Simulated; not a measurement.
## What settings do to one calculation: Bi started on a Si site next to a Si vacancy in 4H-SiC, 31 atoms, charge +1

unnamed code (PAW, plane waves), atoms fixed. The base input:

```yaml
crystal:
  lattice:
    - [6.156136, 0.000000, 0.000000]
    - [0.000000, 5.331370, 0.000000]
    - [0.000000, 0.000000, 10.075947]
  atoms:
    - { symbol: Si, position: [0.511496, 0.013733, 0.490353] }
    - { symbol: Si, position: [0.755105, 0.500965, 0.499875] }
    - { symbol: Si, position: [0.987632, 0.314401, 0.234751] }
    - { symbol: Si, position: [0.493755, 0.338982, 0.254551] }
    - { symbol: Si, position: [0.276313, 0.849199, 0.245320] }
    - { symbol: Si, position: [0.734361, 0.850034, 0.230908] }
    - { symbol: Si, position: [0.242423, 0.197514, 0.755045] }
    - { symbol: Si, position: [0.996709, 0.661175, 0.730222] }
    - { symbol: Si, position: [0.753939, 0.187266, 0.746903] }
    - { symbol: Si, position: [0.494764, 0.690237, 0.733899] }
    - { symbol: Si, position: [0.007698, 0.984178, 0.988769] }
    - { symbol: Si, position: [0.519110, 0.002373, 0.992685] }
    - { symbol: Si, position: [0.231805, 0.474286, 0.990795] }
    - { symbol: Si, position: [0.763838, 0.515606, 0.984279] }
    - { symbol: Bi, position: [0.232411, 0.503962, 0.513754] }
    - { symbol: C, position: [0.993249, 0.990448, 0.198479] }
    - { symbol: C, position: [0.514163, 0.948896, 0.205888] }
    - { symbol: C, position: [0.246817, 0.508959, 0.187563] }
    - { symbol: C, position: [0.779280, 0.482054, 0.184149] }
    - { symbol: C, position: [0.011087, 0.994429, 0.680239] }
    - { symbol: C, position: [0.461338, 0.013816, 0.678497] }
    - { symbol: C, position: [0.243729, 0.505696, 0.699467] }
    - { symbol: C, position: [0.738000, 0.493591, 0.694938] }
    - { symbol: C, position: [0.002729, 0.321697, 0.439568] }
    - { symbol: C, position: [0.514312, 0.365339, 0.441598] }
    - { symbol: C, position: [0.234705, 0.841485, 0.430404] }
    - { symbol: C, position: [0.754159, 0.831755, 0.423491] }
    - { symbol: C, position: [0.253596, 0.208198, 0.939667] }
    - { symbol: C, position: [0.026314, 0.660772, 0.955160] }
    - { symbol: C, position: [0.748492, 0.167483, 0.925879] }
    - { symbol: C, position: [0.465092, 0.656888, 0.944372] }
kpoints:
  mp_grid: { grid: [2, 2, 2], shift: [0.5, 0.5, 0.5] }
hamiltonian:
  xc: pbesol
total_charge: 1
scf:
  occupations: { method: fermi_dirac, width: 0.01 }
output:
  forces: true
  eigenvalues: true
  populations: true
  charged_corrections: { epsilon: 9.7 }
```

Command:

```sh
dft run in.yaml --threads 8 --pin off --max-ram 13300MiB --runs-dir r --events-out ev --progress --plain
```

It converged in 11 iterations and 4 s of wall time on 8 threads of a Platinum 8259CL processor, on a host shared with other runs; peak host memory 0.99 GiB; largest force component 14.98 eV/Å. The cutoff was the default, 420 eV. The base isn't a converged reference: it has few k points, and its atoms are unrelaxed, some of them close together. Each run below changes the keys shown and caps the iterations.

| run | changed | ending | iterations | free energy less the base (meV per atom) | rms change of forces (eV/Å) | change of pressure (GPa) | wall time (s, shared host) |
| --- | --- | --- | --- | --- | --- | --- | --- |
| 1 | xc_grid 3 (2 is the default), max_iter 90 | converged | 11 | 0.0 | 0.000 | – | 3.3 CPU |
| 2 | mixing algorithm anderson, ecutrho_ratio 8, max_iter 80 | converged | 14 | 0.0 | 0.000 | – | 3.7 CPU |
| 3 | xc_grid 1 (2 is the default), ecutrho_ratio 8, max_iter 60 | converged | 11 | 0.0 | 0.000 | – | 3.3 CPU |
| 4 | ecutrho_ratio 8, mixing beta 0.2, max_iter 60 | converged | 15 | 0.0 | 0.000 | – | 4.1 CPU |
| 5 | ecutrho_ratio 3, mixing algorithm anderson, ecutwfc 400 eV, max_iter 80 | converged | 14 | 1.9 | 0.002 | – | 4.1 CPU |
| 6 | accuracy low (cutoff and grids as in the base), max_iter 70, k points a 1×1×2 mesh centred on Γ | converged | 10 | 96.2 | 0.699 | – | 1.6 CPU |

Q: Which changes leave the result alone, and which of the same physical model moves the forces most?

A: The forces move by under 0.002 eV/Å in runs 1, 2, 3, 4, 5. Run 6 (accuracy low (cutoff and grids as in the base), max_iter 70, k points a 1×1×2 mesh centred on Γ) moves them most among the runs with the same functional, charge and dispersion term, by 0.699 eV/Å.

Hardware for the timed runs behind this: 8 threads of Intel Xeon Platinum 8259CL. The machines were shared with other jobs. The program was a development build.
